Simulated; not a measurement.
Write the native input for the program that does the following.

| Quantity | Value |
| --- | --- |
| Task | single point |
| Functional | PBE |
| Potentials or basis | all-electron LAPW, scalar-relativistic |
| Cutoff | 219 eV (chosen from the basis error) |
| Basis error allowed | 0.001 eV/atom |
| k mesh | 7 × 7 × 7 |
| Occupations | fermi-dirac, width 0.05 eV |
| Spin | no spin polarisation |

The system is TiTe.

```xyz
2
Lattice="0.0000 3.3106 3.3106 3.3106 0.0000 3.3106 3.3106 3.3106 0.0000" Properties=species:S:1:pos:R:3 pbc="T T T"
Ti    0.0000    0.0000    0.0000
Te    1.6553    1.6553    1.6553
```

The cell comes from a database or a generator and needn't be the stable form of this composition.

These files were run (other wordings do the same):

input.yaml

```yaml
crystal:
  lattice:
    - [0.0, 3.31059896, 3.31059896]
    - [3.31059896, 0.0, 3.31059896]
    - [3.31059896, 3.31059896, 0.0]
  atoms:
    - { symbol: Ti, position: [0.0, 0.0, 0.0] }
    - { symbol: Te, position: [0.25, 0.25, 0.25] }
kpoints:
  mp_grid: { grid: [7, 7, 7] }
scf:
  occupations: { method: fermi_dirac, width: 0.05 }
hamiltonian:
  xc: pbe
  pseudopotentials: { kind: all_electron, lapw: { basis_error: 0.001 } }
output:
  forces: true
  stress: true
  eigenvalues: true
  populations: true
```

Potentials or basis: all-electron LAPW, scalar-relativistic.

Run with:

```sh
$ dft run input.yaml --threads 1 --pin off --max-ram 3072MiB --backend cpu --events-out ev --progress --plain --runs-dir out
```

It gave:

* Pressure: -6.2 GPa
* Band gap on the k mesh: none (metal or under the smearing width)
* Loewdin charges: Ti +0.62; Te -0.46 e

Caveat: the atomic charges don't sum to the cell's charge.

Wall time 9.6 s on 1 thread of Arm Neoverse V2 (shared host), peak memory 0.27 GiB.
